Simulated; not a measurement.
**Bands of YSb**

```
Y Sb
1.0
     5.28521    0.00000    0.00000
    -2.64261    4.57713    0.00000
     0.00000    0.00000    6.12878
Y Sb
2 2
Direct
  0.33333 0.66667 0.93800
  0.66667 0.33333 0.43800
  0.33333 0.66667 0.43800
  0.66667 0.33333 0.93800
```

Atom numbers follow the list: Y1, Y2, Sb3, Sb4.

The cell was built from the wurtzite type and relaxed in the same program, and has space group P6_3/mmc; it needn't be a known or the stable phase. The relaxation left the symmetry of that type.

No spin–orbit coupling, which matters for the heavy atoms here.

Theory: DFT, PBE, all-electron LAPW, scalar-relativistic.

The runs use a Γ-centred 8×8×5 k mesh, Fermi–Dirac smearing of 0.05 eV, basis error target 0.5 meV/atom, no spin polarisation.

Points in fractions of the reciprocal vectors of this cell: Γ (0, 0, 0), M (0.5, 0, 0), K (0.333, 0.333, 0), A (0, 0, 0.5), L (0.5, 0, 0.5), H (0.333, 0.333, 0.5). The path joins them by straight lines in the order Γ–M–K–Γ–A–L–H–A–L; legs that retrace an earlier one aren't tabulated. Energies are in eV from the Fermi level.

**Question.** Metal or insulator at this level of theory?

**Answer.** No gap opens: metallic or semimetallic.

**Question.** Tabulate bands 48 to 53, counted from the lowest band of the run, along the path.

**Answer.** 
```tsv
k (1/Å)	point	band 48	band 49	band 50	band 51	band 52	band 53
0.00	Γ	-1.60	-1.60	0.60	0.80	0.80	1.37
0.17		-1.72	-1.46	0.02	0.72	1.34	1.60
0.34		-1.86	-1.12	-0.60	0.56	1.78	1.83
0.51		-1.86	-1.13	-0.70	0.43	1.32	1.96
0.69	M	-1.82	-1.42	-0.47	0.38	0.98	1.89
0.79		-1.84	-1.42	-0.46	0.29	0.89	1.97
0.88		-1.82	-1.45	-0.42	0.12	0.74	1.99
0.98		-1.74	-1.51	-0.38	-0.02	0.61	1.93
1.08	K	-1.62	-1.62	-0.35	-0.07	0.56	1.90
1.28		-1.81	-1.27	-0.54	0.09	0.84	2.06
1.48		-1.73	-1.00	-0.75	0.41	1.68	2.02
1.68		-1.73	-1.42	-0.08	0.69	1.44	1.66
1.88	Γ	-1.60	-1.60	0.60	0.80	0.80	1.37
2.00		-1.66	-1.66	-0.09	0.94	0.94	1.55
2.13		-1.79	-1.79	-1.10	1.30	1.30	1.75
2.26		-1.94	-1.93	-1.93	1.79	1.79	2.03
2.39	A	-2.03	-2.03	-2.03	2.28	2.28	2.28
2.56		-1.98	-1.87	-1.87	2.20	2.20	2.23
2.73		-1.84	-1.71	-1.71	1.97	1.97	2.12
2.90		-1.70	-1.62	-1.62	1.52	1.52	2.02
3.07	L	-1.63	-1.60	-1.60	1.31	1.31	1.99
3.17		-1.75	-1.50	-1.50	1.27	1.27	2.06
3.27		-1.89	-1.41	-1.41	1.18	1.18	2.21
3.37		-1.98	-1.36	-1.36	1.10	1.10	2.38
3.47	H	-2.01	-1.34	-1.34	1.07	1.07	2.52
3.67		-1.94	-1.41	-1.41	1.24	1.24	2.25
3.87		-1.88	-1.61	-1.61	1.76	1.76	2.17
4.06		-1.97	-1.84	-1.84	2.18	2.18	2.22
4.26	A	-2.03	-2.03	-2.03	2.28	2.28	2.28
```

Cost: the run behind this (4 atoms in its input) took 89 s (wall time) on one thread (processor not recorded). The program was a development build.
